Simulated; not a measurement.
# A defect in a wire: Ta wire along [111], 4 atoms a period, H placed on top of one Ta, part 2 of 4

Aim: how much does this defect scatter, and at which energies?

DFT PBE, plane waves, PAW; relaxation of a wire's period (the session's first sound run).

So far. Step 2 (Relaxation of atoms and period): The cell's length comes to 3.159 Å with spin left out. 2 contacts a cell pass between under 1.1 and over 1.27 times the sum of covalent radii, so the wire has rearranged from the shape that names it.

## (3) Bands of the perfect wire

This step: DFT PBE, plane waves, PAW; channels and complex bands of a perfect wire.

At the relaxed period the Bloch states of the perfect wire are found at each energy: those that move forward count the open channels, and those that decay describe how a disturbance dies away inside the wire itself. An energy step of 0.035 eV is under the 0.039 eV that the program asks for its thermal average at 300 K.

File input.yaml:

```yaml
crystal:
  lattice:
    - [11.495, 0.0, 0.0]
    - [0.0, 9.511, 0.0]
    - [0.0, 0.0, 3.1594162099]
  atoms:
    - { symbol: Ta, position: [0.369471078, 0.499987838, 0.0] }
    - { symbol: Ta, position: [0.500008222, 0.342111337, 0.499977755] }
    - { symbol: Ta, position: [0.500008222, 0.657864339, 0.500022245] }
    - { symbol: Ta, position: [0.630545366, 0.499987838, 0.0] }
kpoints:
  mp_grid: { grid: [1, 1, 26] }
scf:
  occupations: { method: fermi_dirac, width: 0.05 }
hamiltonian:
  xc: pbe
output:
  transmission:
    e_range: [-1.26, 1.26]
    de: 0.035
    kmesh: [1, 1]
    reduced_basis: true
    leads: [[0, 0]]
basis:
  ecutwfc: "350 eV"
```

Started as:

```console
$ dft run input.yaml --threads 4 --pin off --max-ram 16384MiB --backend cpu --events-out ev --progress --plain --runs-dir out
```

Numbers of over 12 decimals in the logs are rounded to 6 here.

The log of the run:

```text
Warning: basis.ecutwfc = 350 eV is below the records' recommended 420 eV, and the density's cutoff is lower with it unless basis.ecutrho_ratio is high enough to keep the records' density cutoff: compare with a run at a higher cutoff
[...]
Crystal: 4 atoms, lattice volume = 345.416 Å³
Basis set: ecut = 350 eV, 5115 PW (Γ)
Bands: 32, of which v1, the nominal top of the filled ones, is band 26 counted from 1 (25 counted from 0)
Symmetry: 4 space group operations
[...]
k-points: 14 of 26
[...]
SCF iter   1: F=—  HF=-39721.184627 eV  |F-HF|=—  |Δ(HF+E_count)|=         —  Δρ=4.33e-3  dr2=1.70e-1  ethr=1.77e-3  ⟨swp⟩=7.8  Hψ=2115  notcnv=0
[...]
SCF iter   8: F=-39721.182347 eV  HF=-39721.182347 eV  |F-HF|=6.57e-9  |Δ(HF+E_count)|=   2.33e-7  Δρ=2.11e-6  dr2=3.33e-8  ethr=1.92e-10  ⟨swp⟩=6.8  Hψ=1404  notcnv=0
SCF 1 converged in 8 iterations: F = -39721.182347 eV  dr2 = 3.33e-8
[...]
transmission: 4 of 24 steps passed
transmission: 8 of 24 steps passed
[...]
transmission: 24 of 24 steps passed
SCF converged after 8 iterations
Free energy (F): -39721.182347 eV
[...]
Internal energy: -39721.141213 eV  (E = F + TS)
E sigma→0 (E₀):  -39721.161780 eV
Entropy (-TS):   -0.041134 eV (-10.283 meV/atom)
Fermi energy:    1.406598 eV
[...]
--- Band table (eV; the first three rows and the last of 14) ---
  k-point 0: bands = [... 22 lower, 0.3363, 0.3941, 1.0302, 1.1428, 1.1900, 2.0846, 2.2171, 2.2534, ... 2 higher]
  k-point 1: bands = [... 22 lower, 0.3004, 0.3540, 1.0969, 1.1576, 1.2052, 2.1055, 2.1955, 2.2971, ... 2 higher]
  k-point 2: bands = [... 22 lower, 0.2024, 0.2462, 0.9727, 1.2499, 1.4232, 2.1667, 2.1835, 2.3987, ... 2 higher]
  k-point 13: bands = [... 22 lower, 0.0233, 0.0257, 0.8250, 0.8362, 2.1369, 2.1717, 3.0716, 3.0767, ... 2 higher]
--- Transmission ---
  basis      : 795 plane waves across, 4 finite elements along
  points     : 1, standing for a mesh of 1 x 1
  filling    : by the input's occupations and mesh, since the crystals that have channels conduct as metals do. If one of these is a semiconductor, that mesh has misplaced its level
  energies   : 73 from -1.260000 to 1.260000 eV about the Fermi level, 0.035000 eV apart; the leads are filled to 0.000000 eV, and channels, transmission and decay are at 0.000000 eV
  crystal 0  : Ta4, at the sites [0, 0], period 3.1594 Å: whole cells are its period
    offset         : up to 0.0000 Å between an atom of the period and one for which it stands
    filled         : 15.1 meV under the level at which it is neutral
    channels       : 3.000000e0 a spin
    conductance    : 2.2752e14 S/m² at 300 K; may be off by some 0.0 % by where its bands' edges are placed, 4.2 % from the distance to neutral
```

Elapsed: 92 s, on 4 threads of Arm Neoverse V1, shared host; peak memory 1.2 GiB.

This step gave:

| Quantity | Value |
| --- | --- |
| energy at zero smearing | -39721.1618 eV |
| channels at the energy nearest the Fermi level, one spin | 3 |
| conductance of the lead as this run defines it | 3.210 G₀ |
| band gap | 0 eV |

The open channels of the lead, one spin by energy, zero at the Fermi level:

```csv
energy (eV),"open channels of the lead, one spin"
-1.190,7
-1.085,6
-1.015,5
-0.910,4
-0.805,4
-0.700,4
-0.595,4
-0.490,4
-0.385,4
-0.315,3
-0.210,3
-0.105,3
0.000,3
0.105,5
0.210,5
0.315,5
0.385,5
0.490,5
0.595,5
0.700,6
0.805,4
0.910,7
1.015,5
1.085,6
1.190,6
```

The slowest values at each energy, most degenerate partners merged, listed up to 1.5 1/Å. Im kz of the slowest decaying states against energy, zero at the Fermi level:

```csv
energy (eV),decay 1 (Å⁻¹),decay 2 (Å⁻¹),decay 3 (Å⁻¹),decay 4 (Å⁻¹)
-1.190,0.175,0.178,0.523,0.575
-1.015,0.0635,0.0921,0.187,0.190
-0.805,0.0864,0.159,0.187,0.188
-0.595,0.0786,0.179,0.183,0.207
-0.385,0.0182,0.159,0.165,0.233
-0.210,0.0805,0.0969,0.131,0.140
0.000,0.0631,0.0857,0.143,0.167
0.210,0.0875,0.173,0.209,0.230
0.385,0.111,0.191,0.209,0.231
0.595,0.102,0.150,0.166,0.209
0.805,0.0470,0.0526,0.0700,0.0722
1.015,0.0285,0.124,0.129,0.187
1.190,0.155,0.157,0.161,0.188
```

By hand: the program gives 2.2752 × 10^14 S/m² over the cell's cross-section of 109.33 Å² = 1.093 × 10^-18 m², so one cell conducts 2.487 × 10^-4 S. Divided by G0 = 2e²/h = 7.748 × 10^-5 S this is 3.21 G0, a resistance of 4.02 kΩ.

At the computed energy nearest the Fermi level there are 3 channels a spin, and the thermal average gives 3.21 G₀.

[end of part 2 of 4]

[Logs are printed without paths, hosts, clocks, repeated set-up lines and the standing remarks that a program may print on its own settings, such as how far it seeks lower states.]

[Hosts, paths, dates, database ids (printed as entryN), source tags and the programs' standing remarks are cut or masked in the printed files.]
